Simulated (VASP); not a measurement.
Runs of VASP 6.6.1 on HoN. It takes space group Pm-3m (No. 221, cubic). The conventional cell has a = 2.949 Å, b = 2.949 Å, c = 2.949 Å, α = 90.00°, β = 90.00°, γ = 90.00°. Ho (site symmetry m-3m) has 8 N at 2.55 Å as nearest neighbours. Around N (site symmetry m-3m) lie 8 Ho at 2.55 Å. The cell comes from a database or a generator and needn't be the stable form of this composition.

```tsv
spin	fixed moment (μB)	gap on the mesh (eV)	pressure (GPa)	moment (μB)
collinear, zero start	-	none	3.9	4.00
collinear, ferromagnetic start	2	-	(a)	2.00
collinear, ferromagnetic start	-	none	2.1	4.04
collinear, random start	-	none	2.1	4.04
```

Alike in all rows: task single point; level r2SCAN+U; potentials or basis VASP PAW PBE potentials, release 64 (Ho, N); Ho f U = 4 eV; cell as given; k mesh 6 × 6 × 6; cutoff (eV) 520; smearing gaussian 0.05 eV.

Q: Estimate the missing entries.

A: (a) 4.6.

Caveats: the magnetic or orbital state may not be the lowest; the PAW data sets were made with another functional, which shifts forces and pressure a little; spin-orbit coupling is left out, which moves the levels of the heavy elements; the moment is held away from its start (some runs); the total moment is fixed, so each spin has its own Fermi level (some runs).

A k mesh can miss the band edges, and the runs leave out spin-orbit coupling on Ho.

A gap of «none» marks a metal or a gap under the smearing width.

Time and hardware: 4 timed runs behind this (r2SCAN+U single point; inputs of 2 atoms) took 2.5 to 8.3 min of wall time each, on one MPI rank of Intel Xeon Platinum 8488C (Sapphire Rapids). Launch command: `mpirun -np 1 vasp_std > vasp.out`. The hosts were shared with other jobs.
